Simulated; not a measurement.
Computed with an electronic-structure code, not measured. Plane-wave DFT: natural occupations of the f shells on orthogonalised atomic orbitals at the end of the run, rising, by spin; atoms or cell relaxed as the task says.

```
cell
1.0
     0.0000    9.0566    0.0000
    -9.0566    0.0000    0.0000
     0.0000    0.0000    9.3690
Ce Te
8 16
Direct
  0.5000 0.2500 0.2753
  0.0000 0.2500 0.2753
  0.5000 0.7500 0.2753
  0.0000 0.7500 0.2753
  0.2500 0.0000 0.7247
  0.7500 0.0000 0.7247
  0.2500 0.5000 0.7247
  0.7500 0.5000 0.7247
  0.0000 0.2500 0.6316
  0.5000 0.2500 0.6316
  0.0000 0.7500 0.6316
  0.5000 0.7500 0.6316
  0.2500 0.0000 0.3684
  0.7500 0.0000 0.3684
  0.2500 0.5000 0.3684
  0.7500 0.5000 0.3684
  0.0000 0.5000 0.0000
  0.5000 0.5000 0.0000
  0.0000 0.0000 0.0000
  0.5000 0.0000 0.0000
  0.2500 0.2500 0.0000
  0.7500 0.2500 0.0000
  0.2500 0.7500 0.0000
  0.7500 0.7500 0.0000
```

Starting moments (μB): Ce number 1 1.26, Ce number 2 1.26, Ce number 3 1.26, Ce number 4 1.26, Ce number 5 1.26, Ce number 6 1.26, Ce number 7 1.26, Ce number 8 1.26; others 0.

| quantity | value |
| --- | --- |
| cell charge | 0 e |
| spin | collinear |
| scf start | searched state |
| lower state search | off |
| functional | PBE |
| wave cutoff | 420 eV |
| k mesh | 3, 3, 2 |
| k shift | 0, 0, 0.5 mesh steps |
| gaussian smearing | 0.05 eV |
| task | single point |

| hubbard element | hubbard shell | hubbard u eff (eV) |
| --- | --- | --- |
| Ce | f | 4.5 |

Results:

```csv
shell atom,shell element,shell spin,shell occupation 1 (e),shell occupation 2 (e),shell occupation 3 (e),shell occupation 4 (e),shell occupation 5 (e),shell occupation 6 (e),shell occupation 7 (e)
1,Ce,up,0.01,0.01,0.01,0.01,0.01,0.01,1
1,Ce,down,0,0,0.01,0.01,0.01,0.01,0.01
2,Ce,up,0.01,0.01,0.01,0.01,0.01,0.01,1
2,Ce,down,0,0,0.01,0.01,0.01,0.01,0.01
3,Ce,up,0.01,0.01,0.01,0.01,0.01,0.01,1
3,Ce,down,0,0,0.01,0.01,0.01,0.01,0.01
4,Ce,up,0.01,0.01,0.01,0.01,0.01,0.01,1
4,Ce,down,0,0,0.01,0.01,0.01,0.01,0.01
5,Ce,up,0.01,0.01,0.01,0.01,0.01,0.01,1
5,Ce,down,0,0,0.01,0.01,0.01,0.01,0.01
6,Ce,up,0.01,0.01,0.01,0.01,0.01,0.01,1
6,Ce,down,0,0,0.01,0.01,0.01,0.01,0.01
7,Ce,up,0.01,0.01,0.01,0.01,0.01,0.01,1
7,Ce,down,0,0,0.01,0.01,0.01,0.01,0.01
8,Ce,up,0.01,0.01,0.01,0.01,0.01,0.01,1
8,Ce,down,0,0,0.01,0.01,0.01,0.01,0.01
```

Caveats: bands were filled unevenly over the k points at some point of the run; open f or d shells may hold a state above the lowest; a known weakness of the program can leave open 4f or 5f shells on a higher state.

Wall-clock times: PBE+U cell relaxation (2 runs, 6 atoms), 18 to 21 s each; PBE+U single point (24 atoms), 39 s. They ran on 8 threads of Intel Xeon 6975P-C (Granite Rapids). Launch command: `dft run input.yaml --threads 8 --pin off --max-ram 14336MiB --backend cpu --events-out ev --progress --plain --runs-dir out`. Each time covers all that its run computed. The hosts were shared, and the program was a development build.
